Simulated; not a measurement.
This Sn3GeTe4 structure is the end of a relaxation. The cell was found from a structure generator's guess, not taken from experiment.

The calculation used DFT PBE, scalar-relativistic, plane waves, PAW. Cutoff 420 eV, Γ-centred mesh, Gaussian smearing, no spin polarisation.

```cif
data_structure
_symmetry_space_group_name_H-M 'P 1'
_symmetry_Int_Tables_number 1
_cell_length_a 7.7347
_cell_length_b 7.7347
_cell_length_c 7.7347
_cell_angle_alpha 131.761
_cell_angle_beta 131.761
_cell_angle_gamma 70.607
_cell_volume 252.25
loop_
_atom_site_label
_atom_site_type_symbol
_atom_site_fract_x
_atom_site_fract_y
_atom_site_fract_z
_atom_site_occupancy
Sn1 Sn 0.75000 0.25000 0.50000 1
Sn2 Sn 0.50000 0.50000 0.00000 1
Sn3 Sn 0.25000 0.75000 0.50000 1
Ge1 Ge 0.00000 0.00000 0.00000 1
Te1 Te 0.00000 0.50000 0.50000 1
Te2 Te 0.75799 0.75799 0.00000 1
Te3 Te 0.50000 0.00000 0.50000 1
Te4 Te 0.24201 0.24201 0.00000 1
```

The zero of energy is the elements' standard structures at the same level; no fitted shifts are applied. The references include grey tin.

Problem. Find its symmetry and describe it.

Solution. I4/mmm (No. 139), with Sn and Ge ordered on rock salt sites. Conventional cell: a = 6.321 Å, c = 12.625 Å. Sn on a site of symmetry -4m2 has 6 Te at 3.16 Å; Sn on a site of symmetry 4/mmm has 6 Te at 3.16–3.26 Å; Ge is surrounded by 6 Te at 3.06–3.16 Å; around Te on a site of symmetry mmm lie 4 Sn at 3.16 Å and 2 Ge at 3.16 Å; 1 more site not described.

Problem. What is its formation energy per atom?

Solution. −0.22 eV/atom. A negative formation energy is needed for stability but isn't enough: competing phases decide.

Problem. Is it a metal?

Solution. It can't be told: the gap on the 8×8×8 mesh is only 0.02 eV.

The last run used an 8×8×8 mesh for its 8-atom cell and Gaussian smearing of 0.10 eV. These runs have no spin–orbit coupling, which can matter for Te. The reference form of Te is held partly by dispersion forces, which this level lacks. A gap this small is below the smearing, so the run can't tell it from none. A structure relaxed within its symmetry needn't be a true minimum.

Wall-clock times with 8 atoms in the input, where recorded: PBE single point, 30 s; PBE cell relaxation, 11 min. They ran on one thread of Intel Xeon at 2.5 GHz (Skylake/Cascade Lake). Launch command: `dft run input.yaml --threads 1 --pin off --max-ram 2560MiB --backend cpu --events-out ev --progress --plain --runs-dir out`. The times give a sense of scale, and aren't a controlled comparison. The hosts were shared, and the program was a development build.
